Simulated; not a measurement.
## Structure optimisation: nickel, omega (AlB2-type)

Level of theory: DFT, PBE, plane waves (420 eV) with PAW, scalar-relativistic.

k-point mesh 9×9×13, Fermi-Dirac smearing 0.1 eV, no spin polarisation. Cell and atoms relax.

Starting structure:

```yaml
crystal:
  lattice:
    - [3.9540713024, 0.0, 0.0]
    - [-1.9770356512, 3.4243261962, 0.0]
    - [0.0, 0.0, 2.4238457083]
  atoms:
    - { symbol: Ni, position: [0.0, 0.0, 0.0] }
    - { symbol: Ni, position: [0.3333333333, 0.6666666667, 0.5] }
    - { symbol: Ni, position: [0.6666666667, 0.3333333333, 0.5] }
hamiltonian:
  xc: pbe
  pseudopotentials:
    kind: paw
    paw:
      Ni: "pseudopotentials/Ni.paw"
basis:
  ecutwfc: 420
  fft_grid_basis: typed
kpoints:
  mp_grid: { grid: [9, 9, 13], shift: [0, 0, 0] }
magnetization:
  spin_polarized: false
scf:
  occupations: { method: fermi_dirac, width: 0.1 }
relax:
  max_steps: 60
  f_tol: 0.01
  cell: {}
```

Question: What cell does the relaxation end in?

Answer: P6/mmm with a = 3.994 Å, c = 2.403 Å (c/a = 0.602); 11.06 Å³ per atom against 10.94 at the start (1.1 %).

Question: How much energy does the relaxation gain?

Answer: 3.5 meV per atom.

Spin polarisation is off here; a magnetic state may lie lower.

Run time: the PBE relaxation behind this (3 atoms in its input) took 38 s of wall time on one thread (processor not recorded). The program was a development build.
